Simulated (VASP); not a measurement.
Runs of VASP 6.6.1 on SnS2. Symmetry: Fm-3m, No. 225, cubic system. The conventional cell has a = 6.495 Å, b = 6.495 Å, c = 6.495 Å, α = 90.00°, β = 90.00°, γ = 90.00°. Around Sn (site symmetry m-3m) lie 8 S at 2.81 Å. S (site symmetry -43m) has 4 Sn at 2.81 Å as nearest neighbours. The cell was built by a generator and needn't be a form met in nature.

| task | level | potentials or basis | spin | cell | k mesh | cutoff (eV) | smearing | pressure (GPa) | relaxed volume (Å³/atom) |
| --- | --- | --- | --- | --- | --- | --- | --- | --- | --- |
| density of states | revPBE | VASP PAW PBE potentials, release 54 (Sn, S) | SOC, no magnetisation | as given | 5 × 5 × 5 | 500 | gaussian 0.05 eV | (a) | - |
| single point | PBE | VASP PAW PBE potentials, release 64 (Sn_d, S) | off | as given | 7 × 7 × 7 | 520 | fermi-dirac 0.05 eV | -0.2 | - |
| relaxation of cell and atoms | PBEsol | VASP PAW PBE potentials, release 64 (Sn_d, S) | off | relaxed | 7 × 7 × 7 | 600 | gaussian 0.05 eV | 0.0 | 21.73 |
| relaxation of cell and atoms | PBE | VASP PAW PBE potentials, release 64 (Sn_d, S) | off | relaxed | 7 × 7 × 7 | 600 | gaussian 0.05 eV | 0.0 | 22.77 |

Fill in the values left out.

(a) 0.8.

Caveats: the PAW data sets were made with another functional, which shifts forces and pressure a little (some runs).

The runs don't all hold the same shells in valence.

Time and hardware: 4 timed runs behind this (inputs of 3 atoms) took 18 s to 3.5 min of wall time each, on one MPI rank of Intel Xeon 6975P-C (Granite Rapids). Among them: PBE single point, 18 s; PBE cell relaxation, 54 s; PBEsol cell relaxation, 58 s. Each time covers all that its run computed. The hosts were shared, so the times are rough.
